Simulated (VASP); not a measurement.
Set up this calculation in VASP 6.6.1, as the native input.

- Task: single point
- Functional: PBE
- Potentials or basis: VASP PAW PBE potentials, release 64 (Be, P)
- Cutoff: 520 eV
- k mesh: 6 × 6 × 6
- Occupations: gaussian, width 0.1 eV
- Spin: no spin polarisation
- Dipole correction: no
- Further INCAR settings: ALGO = Normal; EDIFF = 1e-06; NBANDS = 16

The structure of Be3P2 lies in POSCAR:

```
Be3P2
1.0
    5.3069829796     -0.0000000028      0.0000000000
   -2.6534914873      4.5959820792      0.0000000000
    0.0000000000      0.0000000000      3.2390426472
Be P
3 2
Direct
    0.5000000000      0.5000000000      0.0000000000
    0.0000000000      0.5000000000      0.0000000000
    0.5000000000      0.0000000000      0.0000000000
    0.3333333333      0.6666666667      0.5000000000
    0.6666666667      0.3333333333      0.5000000000
```

The cell was built by a generator and needn't be a form met in nature.

The input as run:

INCAR

```
ALGO = Normal
EDIFF = 1E-6
ENCUT = 520
GGA = PE
ISIF = 2
ISMEAR = 0
LASPH = T
LCHARG = F
LREAL = F
LWAVE = F
NBANDS = 16
NELM = 60
PREC = Accurate
SIGMA = 0.1
```

KPOINTS

```
k-points
0
Gamma
  6 6 6
```

Potentials or basis: VASP PAW PBE potentials, release 64 (Be, P).

Command:

```bash
$ cat potpaw_PBE.64/Be/POTCAR potpaw_PBE.64/P/POTCAR > POTCAR
$ mpirun -np 1 vasp_std > vasp.out
```

Results of the run:

```json
{"Pressure": "0.1 GPa", "Band gap on the k mesh": "none (metal or under the smearing width)"}
```

Run time: 16 s on 1 thread of Intel(R) Xeon(R) 6975P-C (Granite Rapids), on a shared host, peak memory 0.19 GiB.
